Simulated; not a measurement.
# CuF2: one geometry, two states

An SCF can end in more than one state. Here CuF2, a distorted cell, is run from each state found earlier: which lies lowest, and what else changes?

Program: an electronic-structure code. Level of theory: DFT, HSE06, plane waves, PAW. These are calculated values, not measurements.

## Step 1: The structure

Cell: a = 3.446 Å, b = 4.680 Å, c = 4.766 Å, α = 88.90°, β = 83.72°, γ = 90.51°. First neighbours, in Å: Cu1: 4 F at 1.90 to 2.10; Cu2: 4 F at 1.91 to 2.13; F3: 2 Cu at 1.98 to 2.13; F4: 2 Cu at 1.90 to 1.96; F5: 2 Cu at 1.91 to 1.94; F6: 2 Cu at 1.96 to 2.10.

As a file:

```
CELL_PARAMETERS angstrom
3.44637 -0.01510 -0.01418
-0.02084 4.67982 0.04772
0.54123 0.04549 4.73509
ATOMIC_POSITIONS crystal
Cu 0.98837 0.00203 0.00288
Cu 0.47450 0.52673 0.50982
F 0.94591 0.31328 0.27848
F 0.55375 0.80007 0.19153
F 0.04673 0.72018 0.70907
F 0.47678 0.21223 0.78721
```

The states: A, Cu1 up, Cu2 down (collinear spin); B, Cu1 up, Cu2 up (collinear spin).

## Step 2: State A: the run

File input.yaml:

```yaml
crystal:
  lattice:
    - [3.44637, -0.015095, -0.014185]
    - [-0.020843, 4.679821, 0.047717]
    - [0.541228, 0.045488, 4.735093]
  atoms:
    - { symbol: Cu, position: [0.988369, 0.002034, 0.002876], spin: 0.83 }
    - { symbol: Cu, position: [0.474504, 0.52673, 0.509823], spin: -0.83 }
    - { symbol: F, position: [0.945907, 0.313284, 0.278482] }
    - { symbol: F, position: [0.553752, 0.800071, 0.191531] }
    - { symbol: F, position: [0.046731, 0.720183, 0.709073] }
    - { symbol: F, position: [0.476783, 0.212228, 0.787206] }
kpoints:
  mp_grid: { grid: [5, 4, 4], shift: [0, 0, 0] }
magnetization:
  spin_polarized: true
scf:
  occupations: { method: cold, width: 0.1961 }
hamiltonian:
  pseudopotentials: { kind: paw }
  xc: hse06
basis:
  ecutwfc: 420
  fft_grid_basis: typed
output:
  forces: true
  stress: true
  eigenvalues: true
  bader: true
  populations: true
  elf: true
  write_potential: true
  volumetric_format: npy
  dos:
    e_range: [-12, 8]
    de: 0.05
    projected: { site_lists: { Cu: [Cu], F: [F] } }
```

The log of the run, cut to the lines that bear on the results:

```text
Warning: output.stress: scf.convergence.dr2_threshold = 1e-7 eV (the SCF's general default) is looser than the 6e-10 eV advised for a printed stress (1e-10 eV for each atom of the cell: 6). What an SCF threshold leaves in a stress goes as its square root, and in the free energy as the [...]
Warning: output.stress: scf.exx.energy_threshold = 1e-6 eV is looser than the 6e-8 eV advised for a stress under a hybrid functional (1e-8 eV for each atom of the cell: 6). Every SCF of the exchange loop can meet its threshold on dr2 while the loop round them stops early: no threshold on [...]
Warning: RAYON_NUM_THREADS=4 ignored (pool sized by the plan → 4); use --threads N
[...]
Pseudopotentials: kind: paw
Pseudopotential: Cu, paw, valence charge 19, recommended cutoff 420 eV (normal), Cu.paw
Pseudopotential: F, paw, valence charge 7, recommended cutoff 420 eV (normal), F.paw
Functional definition: HSE06
[...]
Crystal: 6 atoms, lattice volume = 76.396 Å³
Basis set: ecut = 420 eV, 1487 PW (Γ), exchange–correlation on 48×64×64 points (8 copies of the dense FFT grid, shifted against one another)
Bands: 41, of which v1, the nominal top of the filled ones, is band 33 counted from 1 (32 counted from 0)
Symmetry: 1 space group operations
Space group: P1 (ITA 1), of the structure as read, at distance tolerance 4.2e-5 Å
Magnetic group: BNS 1.1 (UNI 1), of the structure as read, at distance tolerance 4.2e-5 Å
k-points: 42 of 80 (time reversal used)
[...]
Starting moments: Σ|m| = 1.66 μB on 2 of 6 sites
Starting magnetic order: compensated ferrimagnet; no operation exchanges its spin sublattices
[...]
Free energy (F): -16480.141100 eV
Frozen-core exchange: fock
[...]
E sigma→0 (E₀):  -16480.141100 eV
Fermi energy:    4.618773 eV
Step filling:    the computed levels leave a gap of 4.2300 eV = 21.6 smearing widths at the electron count; against every level under it full and every level over it empty, smearing changes F+E_penalty+E_count by +2.70e-55 meV and its σ→0 estimate by -1.40e-51 meV
[...]
--- Forces (eV/Å), atoms counted from 1 ---
  atom   1  Cu     0.65699767     0.95804966    -0.17314461
  atom   2  Cu     0.78527915    -0.88975600    -0.55471287
  atom   3  F     -0.33784811    -0.12122233     0.17618160
  atom   4  F     -0.34907396    -0.16973554     0.55996341
  atom   5  F     -0.01466644     0.03843005    -0.01380757
  atom   6  F     -0.74069610     0.18427811     0.00557852
[...]
--- Stress (GPa, compression-positive) ---
       -6.239982       0.476596       2.490216
        0.476600      -7.435744      -0.835859
        2.490218      -0.835856      -7.998228
  P = ⅓ Tr σ = -7.2247 GPa (-72.247 kbar)
--- Band table (eV; the first three rows and the last of 84) ---
[...]
--- Löwdin populations: 6 sites ---
  site symbol       q [e]    m [muB]
     0     Cu     17.4989     0.7956
     1     Cu     17.4996    -0.7954
     2      F      7.6828     0.0145
     3      F      7.6649     0.0088
     4      F      7.6654    -0.0063
     5      F      7.6770    -0.0172
  spilling = 0.004721 (of n_electrons = 66.000000)
--- Bader charges: 6 sites ---
  site symbol  charge [e]  shift [e]    m [muB]
     0     Cu      1.4899     0.0042     0.8348
     1     Cu      1.4870     0.0042    -0.8346
     2      F     -0.7548     0.0014     0.0111
     3      F     -0.7364     0.0027     0.0046
     4      F     -0.7365     0.0028    -0.0026
     5      F     -0.7493     0.0015    -0.0134
  estimated error of the sums over rays = 2.2e-4 e
```

It took 1.7 min on 4 threads of an x86-64 CPU, shared host; peak memory 2.3 GiB.

## Step 3: What state A looks like

Counts of states in windows (eV from the Fermi level; tetrahedra), total and projected:

```
from    to  total    up  down  Cu s  Cu d   F p
-8.0  -7.0   2.12  1.07  1.05  0.15  0.38  1.56
-7.0  -6.0   6.64  3.22  3.42  0.09  2.33  4.16
-6.0  -5.0   8.71  4.44  4.26  0.08  3.36  5.19
-5.0  -4.0   9.05  4.53  4.53  0.07  4.65  4.25
-4.0  -3.0  10.78  5.35  5.42  0.05  4.84  5.75
-3.0  -2.0   2.72  1.40  1.32  0.02  1.43  1.23
-2.0  -1.0   0.00  0.00  0.00  0.00  0.00  0.00
-1.0   0.0   0.00  0.00  0.00  0.00  0.00  0.00
 0.0   1.0   0.00  0.00  0.00  0.00  0.00  0.00
 1.0   2.0   0.00  0.00  0.00  0.00  0.00  0.00
 2.0   3.0   2.00  1.00  1.00  0.02  1.62  0.31
 3.0   4.0   0.00  0.00  0.00  0.00  0.00  0.00
 4.0   5.0   0.14  0.07  0.07  0.10  0.00  0.01
 5.0   6.0   0.38  0.19  0.19  0.29  0.00  0.04
 6.0   7.0   0.68  0.34  0.34  0.51  0.01  0.08
 7.0   8.0   1.27  0.63  0.63  0.94  0.01  0.15
```

By element, from the tables in the log (a charge is positive for electrons lost):

```
element  atoms  Bader charge (e)  Bader volume (Å³)  Löwdin charge (e)  Bader moment, size (μB)
     Cu      2             +1.49        9.8 to 10.1              +1.50                     0.83
      F      4    -0.75 to -0.74       13.7 to 14.7     -0.68 to -0.67             0.00 to 0.01
```

Löwdin charges rest on a small set of atomic orbitals that misses 0.5 % of the electrons, so they need not add up to the cell's charge and can differ from Bader's even in sign.

The main site moments: Cu1 up, Cu2 down.

## Step 4: Run from state B

Changes to input.yaml since step 2:

```diff
@@ -6,4 +6,4 @@
   atoms:
-    - { symbol: Cu, position: [0.988369, 0.002034, 0.002876], spin: 0.83 }
-    - { symbol: Cu, position: [0.474504, 0.52673, 0.509823], spin: -0.83 }
+    - { symbol: Cu, position: [0.988369, 0.002034, 0.002876], spin: 0.84 }
+    - { symbol: Cu, position: [0.474504, 0.52673, 0.509823], spin: 0.84 }
     - { symbol: F, position: [0.945907, 0.313284, 0.278482] }
```

The log of the run, cut to the lines that bear on the results:

```text
Warning: output.stress: scf.convergence.dr2_threshold = 1e-7 eV (the SCF's general default) is looser than the 6e-10 eV advised for a printed stress (1e-10 eV for each atom of the cell: 6). What an SCF threshold leaves in a stress goes as its square root, and in the free energy as the [...]
Warning: output.stress: scf.exx.energy_threshold = 1e-6 eV is looser than the 6e-8 eV advised for a stress under a hybrid functional (1e-8 eV for each atom of the cell: 6). Every SCF of the exchange loop can meet its threshold on dr2 while the loop round them stops early: no threshold on [...]
Warning: RAYON_NUM_THREADS=4 ignored (pool sized by the plan → 4); use --threads N
[...]
[... 4 set-up lines as earlier in the session ...]
[...]
Crystal: 6 atoms, lattice volume = 76.396 Å³
Basis set: ecut = 420 eV, 1487 PW (Γ), exchange–correlation on 48×64×64 points (8 copies of the dense FFT grid, shifted against one another)
[...]
  atom   1  Cu     0.68088051     0.97358452    -0.15040549
  atom   2  Cu     0.80184014    -0.90149040    -0.52657058
  atom   3  F     -0.30527400    -0.11061870     0.17605031
  atom   4  F     -0.39816334    -0.16744850     0.53329278
  atom   5  F     -0.06104312     0.02716386    -0.03477493
  atom   6  F     -0.71823661     0.17887813     0.00247092
[...]
--- Stress (GPa, compression-positive) ---
       -6.053879       0.488613       2.450879
        0.488614      -7.270466      -0.820132
        2.450885      -0.820130      -7.872172
  P = ⅓ Tr σ = -7.0655 GPa (-70.655 kbar)
--- Band table (eV; the first three rows and the last of 84) ---
[...]
--- Löwdin populations: 6 sites ---
  site symbol       q [e]    m [muB]
     0     Cu     17.4958     0.8041
     1     Cu     17.4961     0.8040
     2      F      7.6837     0.0868
     3      F      7.6674     0.0950
     4      F      7.6674     0.0957
     5      F      7.6770     0.0884
  spilling = 0.004737 (of n_electrons = 66.000000)
--- Bader charges: 6 sites ---
  site symbol  charge [e]  shift [e]    m [muB]
     0     Cu      1.4921     0.0042     0.8503
     1     Cu      1.4897     0.0042     0.8502
     2      F     -0.7556     0.0014     0.0735
     3      F     -0.7385     0.0027     0.0759
     4      F     -0.7383     0.0028     0.0761
     5      F     -0.7494     0.0015     0.0739
  estimated error of the sums over rays = 2.3e-4 e
```

Run time: 1.7 min. Hardware: 4 threads of an x86-64 CPU, shared host; peak memory 2.3 GiB.

## Step 5: State B: levels and charges

States per cell by energy window, from dos.tsv and pdos.tsv (tetrahedra; eV from the Fermi level):

```
from    to  total    up  down  Cu s  Cu d   F p
-8.0  -7.0   2.43  1.44  1.00  0.15  0.66  1.58
-7.0  -6.0   6.21  3.20  3.01  0.10  2.14  3.91
-6.0  -5.0   8.01  3.95  4.07  0.07  3.08  4.79
-5.0  -4.0   9.19  5.46  3.72  0.07  4.60  4.42
-4.0  -3.0  10.87  4.67  6.21  0.05  4.94  5.79
-3.0  -2.0   3.83  1.83  1.99  0.03  1.90  1.84
-2.0  -1.0   0.00  0.00  0.00  0.00  0.00  0.00
-1.0   0.0   0.00  0.00  0.00  0.00  0.00  0.00
 0.0   1.0   0.00  0.00  0.00  0.00  0.00  0.00
 1.0   2.0   0.05  0.00  0.05  0.00  0.04  0.00
 2.0   3.0   1.77  0.00  1.77  0.02  1.44  0.26
 3.0   4.0   0.19  0.00  0.19  0.00  0.14  0.04
 4.0   5.0   0.11  0.06  0.04  0.08  0.00  0.01
 5.0   6.0   0.36  0.19  0.17  0.27  0.00  0.03
 6.0   7.0   0.64  0.34  0.30  0.48  0.01  0.07
 7.0   8.0   1.22  0.63  0.58  0.90  0.01  0.14
```

By element, from the tables in the log (a charge is positive for electrons lost):

```
element  atoms  Bader charge (e)  Bader volume (Å³)  Löwdin charge (e)  Bader moment, size (μB)
     Cu      2             +1.49        9.8 to 10.1              +1.50                     0.85
      F      4    -0.76 to -0.74       13.7 to 14.7     -0.68 to -0.67             0.07 to 0.08
```

Löwdin charges rest on a small set of atomic orbitals that misses 0.5 % of the electrons, so they need not add up to the cell's charge and can differ from Bader's even in sign.

The main site moments: Cu1 up, Cu2 up.

## Step 6: The states side by side

```
state  free energy (meV/atom)  largest site moment (μB)  size of the net moment (μB/cell)  gap (eV)  pressure (GPa)  largest force (eV/Å)  SCF cycles
    A                     0.0                      0.83                              0.00      4.23            -7.2                  1.31          57
    B                     4.7                      0.85                              2.00      3.99            -7.1                  1.32          60
```

State A wins by 4.7 meV per atom over B. Every run converged, so convergence alone does not show that a state is the lowest.

Keep in mind: the exchange threshold is loose for a stress; the SCF threshold is loose for a stress.
